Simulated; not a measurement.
All numbers below come from an electronic-structure code, DFT PBE, scalar-relativistic, plane waves, PAW. Settings: cutoff 420 eV, Γ-centred meshes spaced at most about 0.3 Å⁻¹, and about 0.25 Å⁻¹ or finer for metals (2π included), Gaussian smearing. No spin polarisation.

Temperature and zero-point effects are left out.

Task: Which of these relaxed structures of ScTa₃F is the lowest in energy?
1.

```cif
data_structure
_symmetry_space_group_name_H-M 'P4/mmm'
_symmetry_Int_Tables_number 123
_cell_length_a 3.3457
_cell_length_b 3.3457
_cell_length_c 7.5638
_cell_angle_alpha 90.000
_cell_angle_beta 90.000
_cell_angle_gamma 90.000
_cell_volume 84.67
loop_
_atom_site_label
_atom_site_type_symbol
_atom_site_symmetry_multiplicity
_atom_site_Wyckoff_symbol
_atom_site_fract_x
_atom_site_fract_y
_atom_site_fract_z
_atom_site_occupancy
Sc1 Sc 1 b 0.00000 0.00000 0.50000 1
Ta1 Ta 2 h 0.50000 0.50000 0.19581 1
Ta2 Ta 1 a 0.00000 0.00000 0.00000 1
F1 F 1 d 0.50000 0.50000 0.50000 1
```

2.

```cif
data_structure
_symmetry_space_group_name_H-M 'P4mm'
_symmetry_Int_Tables_number 99
_cell_length_a 4.0533
_cell_length_b 4.0533
_cell_length_c 5.6127
_cell_angle_alpha 90.000
_cell_angle_beta 90.000
_cell_angle_gamma 90.000
_cell_volume 92.21
loop_
_atom_site_label
_atom_site_type_symbol
_atom_site_symmetry_multiplicity
_atom_site_Wyckoff_symbol
_atom_site_fract_x
_atom_site_fract_y
_atom_site_fract_z
_atom_site_occupancy
Sc1 Sc 1 a 0.00000 0.00000 0.03627 1
Ta1 Ta 2 c 0.00000 0.50000 0.46406 1
Ta2 Ta 1 b 0.50000 0.50000 0.10500 1
F1 F 1 b 0.50000 0.50000 0.70321 1
```

Result: 1. The other, cell 2, lies 0.54 eV/atom higher. Forms: cell 1 P4/mmm; cell 2 P4mm. Counting Sc or Ta atoms around F (for each partner element, those within 1.25 times its shortest distance or 1.15 times the sum of covalent radii, where it is the nearest in units of that sum or under 1.3): cell 1 has F 6; cell 2 has F 5. Both come from invented guesses.

These runs have no spin–orbit coupling, which can matter for Ta. A magnetic state wasn't ruled out in cells without spin, among them P4/mmm, P4mm. Cells relaxed within their symmetry can be saddle points. Some structure types and database cells were kept out of the candidates from the start, so a known form may be missing.
